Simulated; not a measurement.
AlGaN₂, ordered on the wurtzite lattice (P3m1) with 4 atoms a cell, relaxed with r2SCAN. It is trigonal, P3m1 (No. 156); conventional cell a = 3.143 Å, c = 5.093 Å, 10.90 Å³ an atom. Around Al lie 4 N at 1.89–1.90 Å; around Ga lie 4 N at 1.93–1.96 Å; around N lie 1 Al at 1.89 Å and 3 Ga at 1.93 Å; around N lie 3 Al at 1.90 Å and 1 Ga at 1.96 Å.

The axes x, y and z are those of this cell:
```
Al Ga N
1.0
     3.14343    0.00000    0.00000
    -1.57171    2.72229    0.00000
     0.00000    0.00000    5.09298
Al Ga N
1 1 2
Direct
  0.33333 0.66667 0.99727
  0.66667 0.33333 0.49927
  0.33333 0.66667 0.36903
  0.66667 0.33333 0.88442
```

Unstrained: With PBE the gap is 2.895 eV and direct, at Γ. The r2SCAN gap is direct at Γ: 3.395 eV. The HSE06 gap is direct at Γ: 4.211 eV. Meshes: PBE 12×12×6, r2SCAN 12×12×6, HSE06 6×6×4. Strains are changes of length per length. After each strain the atoms were relaxed again with r2SCAN within the symmetry that the strain leaves, so tilts or polar shifts that break it weren't tested; points keep the names that they have in the unstrained zone. Simulation only: spin-unpolarised, and no claim that this is the phase found in nature.

(1) Apply uniaxial -4.17 % along z, other directions held. How far does the gap move, against the unstrained cell?

(2) Apply isotropic +0.52 % on every length. How far does the gap move, against the unstrained cell?

Results:

(1) PBE: the gap goes from 2.895 to 3.134 eV (+0.239 eV); with r2SCAN the top three valence levels at Γ, grouped 2+1 from the top over 127 meV, become 1+2 over 193 meV. r2SCAN: the gap goes from 3.395 to 3.646 eV (+0.251 eV). HSE06: the gap goes from 4.211 to 4.502 eV (+0.291 eV). The r2SCAN energy rises by 24.3 meV an atom.

(2) PBE: the gap goes from 2.895 to 2.783 eV (-0.112 eV); with r2SCAN the top three valence levels at Γ, grouped 2+1 from the top over 127 meV, become 2+1 over 120 meV. r2SCAN: the gap goes from 3.395 to 3.277 eV (-0.118 eV). HSE06: the gap goes from 4.211 to 4.085 eV (-0.126 eV). The r2SCAN energy rises by 1.7 meV an atom.

The meshes of the hybrids are coarse, so their gaps aren't converged to the digits shown.

The splittings at Γ are without spin-orbit coupling, which regroups them where it is of like size or larger.

Wall-clock times with 4 atoms in the input: PBE single point (2 runs), 2.8 s each on 4 threads; r2SCAN single point (3 runs), 5.6 to 18 s each on 2 to 4 threads; PBE band structure, 11 s on 2 threads; HSE06 single point (3 runs), 34 to 99 s each on 2 to 4 threads; r2SCAN relaxation, 48 s on 2 threads; PBE relaxation, 68 s on 2 threads. They ran on Arm Neoverse N1 (where recorded). Launch command of the longest: `dft run input.yaml --threads 2 --pin off --max-ram 2211MiB --backend cpu --events-out ev --progress --plain --runs-dir out`. This isn't a like-for-like benchmark. Some hosts were shared with other jobs. The program was a development build.
